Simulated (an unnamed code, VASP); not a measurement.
# Two plane-wave programs on Cd4Te

INCAR

```
PREC = Accurate
ENCUT = 600
EDIFF = 1E-6
ISMEAR = 0
SIGMA = 0.1
LREAL = F
LASPH = T
NELM = 100
ALGO = Normal
ISIF = 3
LWAVE = F
LCHARG = F
GGA = PE
IBRION = 2
NSW = 90
EDIFFG = -0.04
```

The input KPOINTS:

```
regular mesh
0
Gamma
  4 4 4
```

Contents of POSCAR:

```
Cd4Te
1.0
   -3.1445526900      3.1445526900      3.1445526900
    3.1445526900     -3.1445526900      3.1445526900
    3.1445526900      3.1445526900     -3.1445526900
Cd Te
4 1
Direct
    0.5000000000      0.5000000000      0.5000000000
    0.5000000000      0.0000000000      0.0000000000
    0.0000000000      0.0000000000      0.5000000000
    0.0000000000      0.5000000000      0.0000000000
    0.0000000000      0.0000000000      0.0000000000
```

Input for the unnamed code:

```yaml
crystal:
  lattice:
    - [-3.14455269, 3.14455269, 3.14455269]
    - [3.14455269, -3.14455269, 3.14455269]
    - [3.14455269, 3.14455269, -3.14455269]
  atoms:
    - { symbol: Cd, position: [0.5, 0.5, 0.5] }
    - { symbol: Cd, position: [0.5, 0.0, 0.0] }
    - { symbol: Cd, position: [0.0, 0.0, 0.5] }
    - { symbol: Cd, position: [0.0, 0.5, 0.0] }
    - { symbol: Te, position: [0.0, 0.0, 0.0] }
basis:
  ecutwfc: 420
kpoints:
  mp_grid: { grid: [4, 4, 4] }
hamiltonian:
  xc: pbe
scf:
  occupations: { method: gaussian, width: 0.1 }
  lower_state_search: "off"
output:
  forces: true
  stress: true
  eigenvalues: true
relax:
  adjacent_minimum: "off"
  f_tol: 0.04
  max_steps: 70
  cell: { stress_tol: 0.4 }
```

Change from the starting cell: species swapped into the Hg4Pt type (Im-3m, No. 229).

Alike in both runs: task relaxation of cell and atoms; functional PBE; k mesh 4 × 4 × 4; occupations gaussian, width 0.1 eV; no spin polarisation.

|  | VASP | unnamed code |
| --- | --- | --- |
| version | VASP 6.6.1 | unnamed code |
| potentials or method | VASP PAW PBE potentials, release 64 (Cd, Te) | scalar-relativistic, plane waves, PAW |
| plane-wave cutoff (eV) | 600 | 420 |
| valence electrons in the cell | 54 | 96 |

The unnamed code gave:

```
gap on the k mesh at the Fermi level, each at its own relaxed structure (eV) : none
relaxed volume (Å³/atom)                                                     : 33.68
relaxed cell length with the largest relative difference (Å)                 : 6.025
energy change over the relaxation (meV/atom)                                 : -302
```

Q: What did VASP give for the same quantities?

A: gap on the k mesh at the Fermi level, each at its own relaxed structure (eV): none; relaxed volume (Å³/atom): 33.95; relaxed cell length with the largest relative difference (Å): 6.041; energy change over the relaxation (meV/atom): -313.

A gap of «none» marks a metal or a gap that the smearing closes. The two sets of potentials don't hold the same shells in valence.

Caveats: the volume moved by over 15 % (VASP). Spin-orbit coupling is left out, which matters for the levels of Te.

Cost of the runs:

|  | unnamed code | VASP |
| --- | --- | --- |
| wall time | 21 s | not given |
| run on | 1 thread | 1 core |
| processor | Intel Xeon Platinum 8375C (Ice Lake) | Intel Xeon Platinum 8488C (Sapphire Rapids) |
| launch command | `dft run input.yaml --threads 1 --pin off --max-ram 2048MiB --backend cpu --events-out ev --progress --plain --runs-dir out` | `mpirun -np 1 vasp_std > vasp.out` |

Each run was timed once on a shared host, so it is rough. The unnamed code's time covers its whole relaxation, of 7 steps. The unnamed code was a development build.
